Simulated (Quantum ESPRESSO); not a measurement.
# PdTe and the effect of the dispersion correction

The cell as given:

```
Pd Te
1.0
     3.63109    0.00000    0.00000
     0.00000    3.63109    0.00000
     0.00000    0.00000    3.63109
Pd Te
1 1
Direct
  0.00000 0.00000 0.00000
  0.50000 0.50000 0.50000
```

Measurements of this composition are mostly on another form, of space group No. 194.

Kept alike: task relaxation of cell and atoms; functional RPBE; k mesh 7 × 7 × 7; occupations fermi-dirac, width 0.05 eV; no spin polarisation. Program: Quantum ESPRESSO, unnamed-code NC SR PBE, cutoff 1116 eV. The mesh is that of the run's cell of 2 atoms. No spin-orbit coupling.

| dispersion correction | volume (Å³/atom) |
| --- | --- |
| D3(zero) | 20.810 |
| none | 21.052 |

The relaxations keep at least the cell's symmetry (Pm-3m). For a metal such a mesh leaves the last digits unconverged. Relaxations stop with a little pressure left, so the last digits of a volume or edge aren't settled. Runs of this series that gave no sound value for these columns are left out. All rows use potentials made for PBE.

Q: What does the dispersion correction change here?

A: The volume runs from 20.810 (D3(zero)) to 21.052 Å³/atom (none). Against no correction: D3(zero) -1.1 %. Dispersion terms mostly attract and so lower the volume; the schemes' coefficients and damping set how far.

Wall time of the runs with 2 atoms in the input: RPBE cell relaxation, 3.5 min; RPBE+D3 cell relaxation, 3.5 min. They ran on one thread of Arm Neoverse V1. Launch command: `OMP_NUM_THREADS=1 pw.x -in pw.in > pw.out`. The times give a sense of scale, and aren't a controlled comparison. The hosts were shared, so the times are rough. The version of Quantum ESPRESSO was 7.5.
